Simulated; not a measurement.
The calculation used DFT PBE, scalar-relativistic, plane waves, PAW. All cells share a 420 eV cutoff and Γ-centred k meshes spaced at most about 0.3 Å⁻¹ (about 0.25 or finer for metals, 2π included). No spin polarisation.

Temperature and zero-point effects are left out.

Two relaxed structures of Al₂BAs₂:

1.

```cif
data_structure
_symmetry_space_group_name_H-M 'I4/mmm'
_symmetry_Int_Tables_number 139
_cell_length_a 5.2149
_cell_length_b 5.2149
_cell_length_c 6.7961
_cell_angle_alpha 90.000
_cell_angle_beta 90.000
_cell_angle_gamma 90.000
_cell_volume 184.82
loop_
_atom_site_label
_atom_site_type_symbol
_atom_site_symmetry_multiplicity
_atom_site_Wyckoff_symbol
_atom_site_fract_x
_atom_site_fract_y
_atom_site_fract_z
_atom_site_occupancy
Al1 Al 4 e 0.00000 0.00000 0.80788 1
B1 B 2 b 0.00000 0.00000 0.50000 1
As1 As 4 d 0.00000 0.50000 0.25000 1
```

2.

```cif
data_structure
_symmetry_space_group_name_H-M 'P-6m2'
_symmetry_Int_Tables_number 187
_cell_length_a 3.6043
_cell_length_b 3.6043
_cell_length_c 7.7603
_cell_angle_alpha 90.000
_cell_angle_beta 90.000
_cell_angle_gamma 120.000
_cell_volume 87.31
loop_
_atom_site_label
_atom_site_type_symbol
_atom_site_symmetry_multiplicity
_atom_site_Wyckoff_symbol
_atom_site_fract_x
_atom_site_fract_y
_atom_site_fract_z
_atom_site_occupancy
Al1 Al 2 g 0.00000 0.00000 0.69470 1
B1 B 1 e 0.66667 0.33333 0.00000 1
As1 As 1 f 0.66667 0.33333 0.50000 1
As2 As 1 c 0.33333 0.66667 0.00000 1
```

Task: Which would you expect to be lower, and how large is the difference?

Result: Cell 2 is lower, by 267 meV/atom. Cell 1 has space group I4/mmm (No. 139), 18.5 Å³/atom and no gap on its mesh; cell 2 has space group P-6m2 (No. 187), 17.5 Å³/atom and no gap. Counting As or B atoms around Al (for each partner element, those within 1.25 times its shortest distance or 1.15 times the sum of covalent radii, where it is the nearest in units of that sum or under 1.3; a plus sign parts groups by distance over the sum of covalent radii), cell 1 has Al 5 and cell 2 has Al 3+3. Even the lower one lies +0.38 eV/atom against the reference forms of the elements (uncorrected), so neither is stable at this level. In cell 1, Al is surrounded by 1 B at 2.09 Å, 1 Al at 2.61 Å and 4 As at 2.64 Å; around B lie 2 Al at 2.09 Å; As is surrounded by 4 Al at 2.64 Å. In cell 2, Al has 3 As at 2.57 Å, 1 Al at 3.02 Å, 3 As at 3.15 Å and 3 B at 3.15 Å; B has 3 As at 2.08 Å; around As on its first site lie 6 Al at 2.57 Å; 1 more site not described. Both come from invented guesses. The lowest form computed isn't among them: it has space group P-3m1 (No. 164), 17.3 Å³/atom and lies 148 meV/atom below the best shown.

No dispersion correction is applied, so the spacing and binding between layers, chains or molecules are poorly described (P-6m2), and this can change margins and order among such cells. In I4/mmm, P-6m2 an odd number of electrons in the primitive cell allows no gap without spin; a larger cell or a magnetic state could open one. Cells relaxed within their symmetry can be saddle points. Some structure types and database cells were kept out of the candidates from the start, so a known form may be missing.
